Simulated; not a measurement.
**SrTe (CsCl type): G0W0 against its settings**

SrTe in the CsCl structure, relaxed with r2SCAN; one-shot G0W0 without spin-orbit coupling. All values are calculated for a non-magnetic cell, which may be hypothetical.

```yaml
crystal:
  lattice:
    - [4.07897, 0.00000, 0.00000]
    - [0.00000, 4.07897, 0.00000]
    - [0.00000, 0.00000, 4.07897]
  atoms:
    - { symbol: Sr, position: [0.00000, 0.00000, 0.00000] }
    - { symbol: Te, position: [0.50000, 0.50000, 0.50000] }
```

Gaps are read over the mesh points alone. G0W0 values are finite-basis, finite-mesh values.

| start | potentials | frequency model | mesh | empty bands | screening cutoff (eV) | Kohn-Sham gap (eV) | G0W0 gap (eV) | rough cost |
| --- | --- | --- | --- | --- | --- | --- | --- | --- |
| PBE | PAW | contour deformation | 4×4×4 | 110 | 80 | 0.45 | 1.14 | 16 core-seconds |
| PBE | PAW | contour deformation | 4×4×4 | 255 | 140 | 0.45 | 1.29 | 70 core-seconds |
| PBE | PAW | contour deformation | 4×4×4 | 468 | 210 | 0.45 | 1.33 | 5 core-minutes |
| HSE06 | PAW | contour deformation | 4×4×4 | 255 | 140 | 1.08 | 1.57 | 3 core-minutes |
| LDA | PAW | contour deformation | 4×4×4 | 255 | 140 | 0.31 | 1.21 | 60 core-seconds |
| r2SCAN | PAW | contour deformation | 4×4×4 | 255 | 140 | 0.89 | 1.50 | 60 core-seconds |
| PBE | PAW | Godby-Needs pole | 4×4×4 | 255 | 140 | 0.45 | 1.26 | 60 core-seconds |
| PBE | PAW | contour deformation | 6×6×6 | 110 | 80 | 0.47 | 1.19 | 80 core-seconds |
| PBE | norm-conserving | contour deformation | 4×4×4 | 255 | 140 | 0.45 | 1.27 | 2.2 core-minutes |

Over the mesh points the PBE gap of 0.45 eV becomes a quasiparticle gap of 1.33 eV (direct at M), a change of +0.88 eV. Renormalisation factors Z lie between 0.74 and 0.78.

Raising bands and cutoff together moves the gap by +0.15 eV (80 to 140 eV), then +0.04 eV (140 to 210 eV); the last step is still large, so the basis limit isn't reached. Starting from HSE06 (1.08 eV against PBE's 0.45 eV) gives 1.57 eV, +0.28 eV from G0W0@PBE at the same screening cutoff. Starting from LDA (0.31 eV against PBE's 0.45 eV) gives 1.21 eV, -0.08 eV from G0W0@PBE at the same screening cutoff. Starting from r2SCAN (0.89 eV against PBE's 0.45 eV) gives 1.50 eV, +0.21 eV from G0W0@PBE at the same screening cutoff. The Godby-Needs plasmon pole differs from contour deformation by -0.03 eV. A 6×6×6 mesh in place of 4×4×4 changes the opening over PBE by +0.03 eV (the gap on the mesh by +0.05 eV, the PBE gap by +0.02 eV). Norm-conserving potentials (wave cutoff 1120 eV against 420 eV) shift the quasiparticle gap by -0.02 eV and the PBE gap by 0.00 eV. r2SCAN runs take a wave cutoff of 500 eV.

Hardware used for the timed runs behind this: 2 threads of Arm Neoverse V2. The hosts were shared, and the program was a development build.
